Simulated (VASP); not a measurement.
Crystal: SrFeO3.

```
Fe O Sr
1.0
     3.90957    0.00000    0.00000
     0.00000    3.90957    0.00000
     0.00000    0.00000    3.90957
Fe O Sr
1 3 1
Direct
  0.00000 0.00000 0.00000
  0.50000 0.00000 0.00000
  0.00000 0.50000 0.00000
  0.00000 0.00000 0.50000
  0.50000 0.50000 0.50000
```

The cell was built by a generator and needn't be a form met in nature.

| Item | Value |
| --- | --- |
| Program | VASP 6.6.1 |
| Task | relaxation of cell and atoms |
| Functional | PBEsol |
| Potentials or basis | VASP PAW PBE potentials, release 64 (Fe, O, Sr_sv) |
| Cutoff | 600 eV |
| k mesh | 5 × 5 × 5 |
| Occupations | fermi-dirac, width 0.0196 eV |
| Spin | collinear spin, typed start |
| Starting moments | [2.8, 0.0, 0.0, 0.0, 0.0] μB |

At the start: pressure -11.8 GPa; volume 11.95 Å³/atom.

Task: How do energy, volume and symmetry change on relaxing?

Result: Over 5 steps the energy falls by 52.2 meV/atom and the volume is 10.83 Å³/atom (-9.4 %); space group Pm-3m (No. 221, to 0.05 Å); moment 3.09 μB per cell.

The path:
```
step  energy change (eV)  largest force (eV/Å)  pressure (GPa)  volume (Å³)
   1              0.0000                0.0000          -11.84        59.76
   2             -0.2298                0.0000            6.24        52.44
   3             -0.2609                0.0000            0.38        53.99
   4             -0.2611                0.0000           -0.15        54.15
   5             -0.2611                0.0000           -0.14        54.15
```

Final structure:
```
Fe O Sr
1.0
     3.78315    0.00000    0.00000
     0.00000    3.78315    0.00000
     0.00000    0.00000    3.78315
Fe O Sr
1 3 1
Direct
  0.00000 0.00000 0.00000
  0.50000 0.00000 0.00000
  0.00000 0.50000 0.00000
  0.00000 0.00000 0.50000
  0.50000 0.50000 0.50000
```

Caveat: the PAW data sets were made with another functional, which shifts forces and pressure a little; a cell with one magnetic atom can't hold antiferromagnetic order, which such compounds often take.

Time and hardware: the PBEsol cell relaxation behind this (5 atoms in its input) took 4 min of wall time on one MPI rank of AMD EPYC 7R43 (Zen 3). Launch command: `mpirun -np 1 vasp_std > vasp.out`. The host was shared with other jobs.
